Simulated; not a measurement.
Computed with DFT PBE, scalar-relativistic, plane waves, PAW. All cells share a 420 eV cutoff and Γ-centred k meshes spaced at most about 0.3 Å⁻¹ (2π included). No spin polarisation.

All energies are static (0 K, no zero-point motion).

Two relaxed structures of InGaP2:

A.

```xyz
4
Lattice="4.0424 0.0000 0.0000 0.0000 4.0424 0.0000 0.0000 0.0000 5.7663" Properties=species:S:1:pos:R:3 pbc="T T T"
In    0.0000    0.0000    0.0000
Ga    2.0212    2.0212    2.8832
P     0.0000    2.0212    4.2046
P     2.0212    0.0000    1.5617
```

B.

```xyz
4
Lattice="2.0267 1.1701 6.6453 -2.0267 1.1701 6.6453 0.0000 -2.3402 6.6453" Properties=species:S:1:pos:R:3 pbc="T T T"
In    0.0000    0.0000    9.9575
Ga    0.0000    0.0000   19.9316
P     0.0000    0.0000   17.5538
P     0.0000    0.0000    7.3810
```

Question: Which placement of the atoms is lower in energy, and by how much?

Answer: A is lower, by 11 meV/atom. The two share one framework of sites and differ in which element sits where. A has In and Ga ordered on zinc blende sites, space group P-4m2 (No. 115), 23.6 Å³/atom and a gap of 0.76 eV on its mesh; B has In and Ga ordered on zinc blende sites, space group R3m (No. 160), 23.6 Å³/atom and a gap of 0.53 eV. Counting P atoms around Ga and In (those within 1.25 times the shortest such distance or 1.15 times the sum of covalent radii), A and B both have In 4, Ga 4. In A, In is surrounded by 4 P at 2.55 Å; Ga is surrounded by 4 P at 2.41 Å; P has 2 Ga at 2.41 Å and 2 In at 2.55 Å. In B, In has 4 P at 2.53–2.58 Å; Ga has 4 P at 2.38–2.45 Å; around P on its first site lie 1 Ga at 2.38 Å and 3 In at 2.53 Å; 1 more site not described. Origin: A, invented; B, reached from a Materials Project cell.

Kohn–Sham gaps at this level usually fall short of measured ones. Cells relaxed within their symmetry can be saddle points.
